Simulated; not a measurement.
Two states of K$_{2}$MnCCl$_{6}$

```yaml
crystal:
  lattice:
    - [0.05554, 4.82715, 4.97812]
    - [4.91233, 0.04971, 4.98396]
    - [4.99396, 4.91462, -0.03193]
  atoms:
    - { symbol: Cl, position: [0.74419, 0.23637, 0.25941] }
    - { symbol: Cl, position: [0.24858, 0.77403, 0.22850] }
    - { symbol: Cl, position: [0.23136, 0.77389, 0.76706] }
    - { symbol: Cl, position: [0.76328, 0.20964, 0.75308] }
    - { symbol: Cl, position: [0.26691, 0.26285, 0.77268] }
    - { symbol: Cl, position: [0.74525, 0.78744, 0.20142] }
    - { symbol: K, position: [0.22684, 0.27022, 0.24951] }
    - { symbol: K, position: [0.71305, 0.76956, 0.75969] }
    - { symbol: Mn, position: [0.99525, 0.03419, 0.98713] }
    - { symbol: C, position: [0.48803, 0.45361, 0.59411] }
```

The numbers come from plane-wave PAW DFT: r2SCAN, 500 eV, 3×3×3 Γ-centred k points, fermi-dirac occupations (width 0.1269 eV). Nothing was relaxed.

State A: no moments (no spin polarisation). State B: Mn9 up, C10 up (collinear spin).

**Question.** Compare the two self-consistent states.

**Answer.** State B is lower by 340.9 meV an atom at zero smearing; in free energy at this smearing B lies -321.4 meV an atom from A.

```json
{"state": "A", "free energy (meV/atom)": "321.4", "largest moment in a small sphere (μB)": "0.00", "net moment (μB/cell)": "0.00", "gap on mesh (eV)": "metal", "pressure (GPa)": "-2.5", "largest force (eV/Å)": "2.20"}
{"state": "B", "free energy (meV/atom)": "0.0", "largest moment in a small sphere (μB)": "3.96", "net moment (μB/cell)": "5.00", "gap on mesh (eV)": "0.28", "pressure (GPa)": "0.4", "largest force (eV/Å)": "2.22"}
```

Origin: a cell with a point defect, so it need not be a known compound. Caveats: semilocal functionals often miss the gap of such magnets; the k mesh is coarse if the cell is a metal; atoms or cell far from equilibrium; the gap is not wide against the smearing; odd electron count without spin polarisation, so a magnetic state may lie lower.

Of two timed runs behind this (inputs of 10 atoms), the shorter took 24 s of wall time and the longer 56 s, on 2 threads (processor not recorded). The program was a development build.
